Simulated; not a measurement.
Input

```yaml
crystal:
  lattice:
    - [3.2624397304, 0.0, 0.0]
    - [-1.6312198652, 2.8253556849, 0.0]
    - [0.0, 0.0, 10.6043572137]
  atoms:
    - { symbol: Mg, position: [0.0, 0.0, 0.0] }
    - { symbol: Mg, position: [0.0, 1.0, 0.5] }
    - { symbol: Mg, position: [0.3333333333, 0.6666666667, 0.25] }
    - { symbol: Mg, position: [0.6666666667, 0.3333333333, 0.75] }
hamiltonian:
  xc: r2scan
  pseudopotentials:
    kind: paw
    paw:
      Mg: "pseudopotentials/Mg.paw"
basis:
  ecutwfc: 500
  fft_grid_basis: typed
kpoints:
  mp_grid: { grid: [13, 13, 4], shift: [0, 0, 0] }
magnetization:
  spin_polarized: false
scf:
  occupations: { method: fermi_dirac, width: 0.1 }
  lower_state_search: "off"
output:
  stress: true
```

Terminal output

```
Engine: dft, x86_64-unknown-linux-gnu
Pseudopotentials: kind: paw
Pseudopotential: Mg, paw, valence charge 10, recommended cutoff 500 eV (meta_gga) 
Functional definition: r2SCAN
  parameter k0 = 0.174
  parameter k1 = 0.065
  parameter a1 = 4.9479
  exchange = r2scan_x(k0 = k0, k1 = k1, a1 = a1)
  correlation = r2scan_c
Crystal: 4 atoms, lattice volume = 97.746 Å³
Basis set: ecut = 500 eV, 2433 PW (Γ), exchange–correlation on 96×96×320 points (64 copies of the dense FFT grid, shifted against one another)
Bands: 24, of which v1, the nominal top of the filled ones, is band 20 counted from 1 (19 counted from 0)
Symmetry: 24 space group operations
Space group: P63/mmc (ITA 194), of the structure as read, at distance tolerance 4.6e-5 Å
k-points: 63 of 676
Non-local potential: Mg, projectors of the file, l = 0: 3, l = 1: 2, l = 2: 1
PAW form: soft (Blöchl's): semilocal exchange-correlation on the pseudo side does not see the compensation charge
PAW frozen core: Mg, regenerated for the run's functional (the file was generated under x = pbe(κ = 0.804, μ = 0.2195149727645171), c = pbe(β = 0.06672455060314922))
PAW one-centre angular grid: Mg, 302 points (default); XC on 224 Gauss nodes
Initial density: superposition of atomic densities (neutral atoms: chi_scale 0, normalization atom), corrected by the library's trained network
Initial wavefunctions: pseudopotential atomic-orbital guess
Functional: x = r2scan, c = r2scan; τ floored in thin density (d = 2e-4 eV/Å³)
SCF iter   1: F=-7705.534976 eV  HF=-7705.532326 eV  |F-HF|=2.65e-3  |Δ(HF+E_count)|=         —  Δρ=7.16e-3  dr2=1.67e-2  dr2_τ=9.57e-4  ethr=1.77e-3  ⟨swp⟩=5.5  Hψ=6664  notcnv=0
SCF iter   2: F=-7705.546022 eV  HF=-7705.545579 eV  |F-HF|=4.43e-4  |Δ(HF+E_count)|=   1.33e-2  Δρ=3.09e-3  dr2=4.51e-3  dr2_τ=1.09e-4  ethr=4.18e-5  ⟨swp⟩=2.0  Hψ=3780  notcnv=0
SCF iter   3: F=-7705.546825 eV  HF=-7705.546639 eV  |F-HF|=1.86e-4  |Δ(HF+E_count)|=   1.06e-3  Δρ=8.94e-4  dr2=8.60e-4  dr2_τ=1.48e-5  ethr=1.13e-5  ⟨swp⟩=2.0  Hψ=3012  notcnv=0
SCF iter   4: F=-7705.546848 eV  HF=-7705.546862 eV  |F-HF|=1.34e-5  |Δ(HF+E_count)|=   2.22e-4  Δρ=1.69e-4  dr2=4.28e-5  dr2_τ=6.16e-7  ethr=2.15e-6  ⟨swp⟩=1.0  Hψ=1764  notcnv=0
SCF iter   5: F=-7705.546854 eV  HF=-7705.546853 eV  |F-HF|=9.46e-7  |Δ(HF+E_count)|=   8.31e-6  Δρ=3.39e-5  dr2=6.80e-7  dr2_τ=2.14e-8  ethr=1.07e-7  ⟨swp⟩=3.0  Hψ=2567  notcnv=0
SCF iter   6: F=-7705.546854 eV  HF=-7705.546854 eV  |F-HF|=7.61e-9  |Δ(HF+E_count)|=   1.10e-6  Δρ=5.11e-6  dr2=1.97e-8  dr2_τ=5.40e-10  ethr=2.50e-10  ⟨swp⟩=4.1  Hψ=4897  notcnv=0
SCF 1 converged in 6 iterations: F = -7705.546854 eV  dr2 = 1.97e-8
SCF converged after 6 iterations
Free energy (F): -7705.546854 eV
Harris-Foulkes:  -7705.546854 eV  (|F-HF|=7.61e-9)
Internal energy: -7705.480381 eV  (E = F + TS)
E sigma→0 (E₀):  -7705.513618 eV
Entropy (-TS):   -0.066473 eV (-16.618 meV/atom)
Fermi energy:    5.218847 eV
--- Per-component energies (eV) ---
  E_band       = -1509.348032
  E_kinetic    = 295.465739
  E_local      = -6584.090385  (includes V_loc(G=0)·N_el)
  E_nonlocal   = 383.585587
  E_hartree    = 2356.234696
  E_xc         = -104.349268
  E_vxc        = -151.649564  (∫ρ·V_xc dr)
  E_paw        = -1185.860199  (= ΣΔE_a)
  E_vpaw       = -175.131777  (= ΣTr[D̂ρ^β])
  E_aug_tail   = -0.000005  (compensation charges beyond the density's cutoff)
  E_vtau       = 10.003820  (kinetic-family band-sum trace: ∫τ·v_τ [+ j·A + Jᵃ·Aᵃ] dr)
  E_ewald      = -2866.361714
  E_core_change = -0.104833  (= ΣΔE_core)
  E_smearing   = -0.066473  (= −TS)
  E_closure    = -0.000000  (closes the sum)
  Σ components = -7705.546854   (vs F -7705.546854, Δ=0.00e0)
--- Stress (GPa, compression-positive) ---
       -2.498332       0.000000       0.000000
        0.000000      -2.498332       0.000000
        0.000000       0.000000      -2.578300
  P = ⅓ Tr σ = -2.5250 GPa (-25.250 kbar)
```

Command:

```sh
dft run input.yaml --threads 1 --pin off --max-ram 3584MiB --backend cpu --events-out ev --progress --plain --runs-dir out
```

On 1 thread of Intel(R) Xeon(R) Platinum 8259CL CPU @ 2.50GHz (Skylake/Cascade Lake) (shared host) this took about 17 s of wall time and 17 s of CPU time.
